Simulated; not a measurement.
# LaN: relaxation of cell and atoms

All numbers below come from DFT, PBE, PAW with the program's default frozen-core files, scalar-relativistic.

Command: `dft run input.yaml --threads 1 --pin off --max-ram 2048MiB --backend cpu --events-out ev --progress --plain --runs-dir out` The run took about 23 s on 1 thread of a shared machine.

```yaml
crystal:
  lattice:
    - [0.0, 2.7773688639, 2.7773688639]
    - [2.7773688639, 0.0, 2.7773688639]
    - [2.7773688639, 2.7773688639, 0.0]
  atoms:
    - { symbol: La, position: [0.0, 0.0, 0.0] }
    - { symbol: "N", position: [0.25, 0.25, 0.25] }
kpoints:
  mp_grid: { grid: [11, 11, 11] }
scf:
  occupations: { method: fermi_dirac, width: 0.05 }
hamiltonian:
  xc: pbe
  pseudopotentials: { kind: paw }
output:
  forces: true
  stress: true
relax:
  f_tol: 0.005
  max_steps: 80
  cell: {}
```

No spin–orbit coupling, which matters for the heavy atoms here.

The cell is built from the zincblende type as a first guess.

The cutoff is 420 eV; energies and pressures of the walk include the program's estimate of the Pulay term.

Each frame lists the cell vectors (Å), then Cartesian positions (Å); symmetry keeps all forces zero. Free energies count from the first step, -6636.5523 eV.

The walk took 7 evaluations in all; steps that aren't listed are left out.

Step 1: E = 0.0 meV, P = 2.85 GPa

```
cell 0.0000 2.7774 2.7774 2.7774 0.0000 2.7774 2.7774 2.7774 0.0000
La    0.0000    0.0000    0.0000
N     1.3887    1.3887    1.3887
```

Step 2: E = +1.3 meV, P = -2.39 GPa

```
cell 0.0000 2.8323 2.8323 2.8323 0.0000 2.8323 2.8323 2.8323 0.0000
La    0.0000    0.0000    0.0000
N     1.4161    1.4161    1.4161
```

(1) How does the relaxation end?

Results:

(1) It converges, with a = 5.613 Å, b = 5.613 Å, c = 5.613 Å, α = 90.00°, β = 90.00°, γ = 90.00° (conventional cell, space group F-43m). The last solve (on a basis chosen afresh for the final cell, so its energy is not quite comparable) gives E = -11.8 meV, P = 0.00 GPa:
```
cell 0.0000 2.8064 2.8064 2.8064 0.0000 2.8064 2.8064 2.8064 0.0000
La    0.0000    0.0000    0.0000
N     1.4032    1.4032    1.4032
```
